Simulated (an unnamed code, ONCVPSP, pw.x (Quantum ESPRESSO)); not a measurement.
pw.x on fcc Cl: one setting changed

Potential: optimised norm-conserving Vanderbilt (ONCV), ONCVPSP 4.0.1.1 (patched build), PBEsol; core [Ne], reference 3s2 3p5; waves: 3s: rc 1.10 bohr, ncon 3, nbas 7, qcut 5.2 1/bohr, 1 projector; 3p: rc 1.50 bohr, ncon 3, nbas 7, qcut 6.4 1/bohr, 3 projectors, debl 3.4 Ha; d scattering state at 0.44 Ha: rc 1.35 bohr, ncon 4, nbas 7, qcut 6.9 1/bohr, 2 projectors, debl 1.4 Ha; local part: polynomial inside 1.10 bohr (lpopt 5, dvloc0 0 Ha); core correction: none.

The reference run (k-mesh 13³, cutoffs 135/540 Ry, Fermi–Dirac 0.01 Ry, mixing_beta 0.4, conv_thr 1e-9, no spin) gives -0.16 GPa at 19.300 Å³/atom, where all-electron LAPW gives -0.05 GPa. This run, with its own iteration cap, changes ecutwfc (ecutrho with it) to 8, a wrong or extreme entry chosen on purpose.

```
&control
  calculation='scf', prefix='x', pseudo_dir='./', outdir='./tmp', tstress=.true., disk_io='none'
/
&system
  ibrav=0, nat=1, ntyp=1, ecutwfc=8, ecutrho=32, nbnd=11,
  occupations='smearing', smearing='fd', degauss=0.01
/
&electrons
  conv_thr=1e-09, mixing_beta=0.4, electron_maxstep=70
/
ATOMIC_SPECIES
Cl 1.0 Cl.UPF
CELL_PARAMETERS angstrom
  0.00000000 2.12900054 2.12900054
  2.12900054 0.00000000 2.12900054
  2.12900054 2.12900054 0.00000000
ATOMIC_POSITIONS crystal
Cl 0.0000 0.0000 0.0000
K_POINTS automatic
13 13 13 0 0 0
```

```bash
pw.x < Cl.scf.in > Cl.scf.out
```

Problem. How does the run end?

Solution. It converges in 6 iterations; the free energy moves by +8.36 eV/atom and the pressure by -93.60 GPa. The result is not a property of the crystal.

```
Message from routine setup:
     using ibrav=0 with symmetry is DISCOURAGED, use correct ibrav instead
     lattice parameter (alat)  =       5.6897  a.u.
     unit-cell volume          =     130.2429 (a.u.)^3
     number of electrons       =         7.00
     number of Kohn-Sham states=           11
     kinetic-energy cutoff     =       8.0000  Ry
     charge density cutoff     =      32.0000  Ry
     scf convergence threshold =      1.0E-09
     Exchange-correlation= PBESOL
     number of k points=    84  Fermi-Dirac smearing, width (Ry)=  0.0100
     negative rho (up, down):  9.631E-04 0.000E+00
     iteration #  1     ecut=     8.00 Ry     beta= 0.40
     total energy              =     -29.26892021 Ry
     estimated scf accuracy    <       0.06561771 Ry
     iteration #  2     ecut=     8.00 Ry     beta= 0.40
     total energy              =     -29.27381957 Ry
     estimated scf accuracy    <       0.01209155 Ry
     iteration #  3     ecut=     8.00 Ry     beta= 0.40
     total energy              =     -29.27602150 Ry
     estimated scf accuracy    <       0.00052235 Ry
     iteration #  4     ecut=     8.00 Ry     beta= 0.40
     total energy              =     -29.27602943 Ry
     estimated scf accuracy    <       0.00000449 Ry
     iteration #  5     ecut=     8.00 Ry     beta= 0.40
     total energy              =     -29.27602892 Ry
     estimated scf accuracy    <       0.00000211 Ry
     iteration #  6     ecut=     8.00 Ry     beta= 0.40
     the Fermi energy is     4.5421 ev
!    total energy              =     -29.27602912 Ry
     estimated scf accuracy    <          4.6E-10 Ry
     smearing contrib. (-TS)   =      -0.00746505 Ry
     The total energy is F=E-TS. E is the sum of the following terms:
     one-electron contribution =       1.47441269 Ry
     hartree contribution      =       2.67980422 Ry
     xc contribution           =      -5.50263265 Ry
     ewald contribution        =     -27.92014833 Ry
     convergence has been achieved in   6 iterations
          total   stress  (Ry/bohr**3)                   (kbar)     P=     -937.55
     Message from routine punch:
     Nothing written, as per user request (disk_io='none')
```

The run took about 1 s on one core of a shared host (Neoverse-N1, 64 threads, 124 GiB, load 58).

Quantum ESPRESSO was version 7.5.
